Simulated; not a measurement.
Level of theory: DFT PBE, scalar-relativistic, plane waves, PAW. Settings: cutoff 420 eV, Γ-centred meshes spaced at most about 0.3 Å⁻¹, and about 0.25 Å⁻¹ or finer for metals (2π included), Gaussian smearing. No spin polarisation.

Temperature and zero-point effects are left out.

Task: Order these relaxed structures of Ag₃F by energy, lowest first, with the energy over the lowest of them.
1.

```
Ag F
1.0
     4.05222    0.00000    0.00000
     0.00000    4.05222    0.00000
     0.00000    0.00000    4.05222
Ag F
3 1
Direct
  0.00000 0.50000 0.50000
  0.50000 0.00000 0.50000
  0.50000 0.50000 0.00000
  0.00000 0.00000 0.00000
```

2.

```
Ag F
1.0
     2.98604    1.72399    4.52783
    -2.98604    1.72399    4.52783
     0.00000   -3.44798    4.52783
Ag F
6 2
Direct
  0.02012 0.47988 0.75000
  0.75000 0.02012 0.47988
  0.47988 0.75000 0.02012
  0.97988 0.52012 0.25000
  0.25000 0.97988 0.52012
  0.52012 0.25000 0.97988
  0.50000 0.50000 0.50000
  0.00000 0.00000 0.00000
```

Result: 2 (0 meV/atom), 1 (32 meV/atom). Forms: cell 2 R-3c; cell 1 Pm-3m. Counting Ag atoms around F (those within 1.25 times the shortest such distance or 1.15 times the sum of covalent radii; the shortest distance is added where it is long for a bond): cell 2 has F 6 from 2.5 Å; cell 1 has F 12 from 2.9 Å. Both come from invented guesses.

A magnetic state wasn't ruled out in cells without spin, among them R-3c, Pm-3m. Cells relaxed within their symmetry can be saddle points. Some types were kept out of the candidates beforehand, so the set may lack a known form.
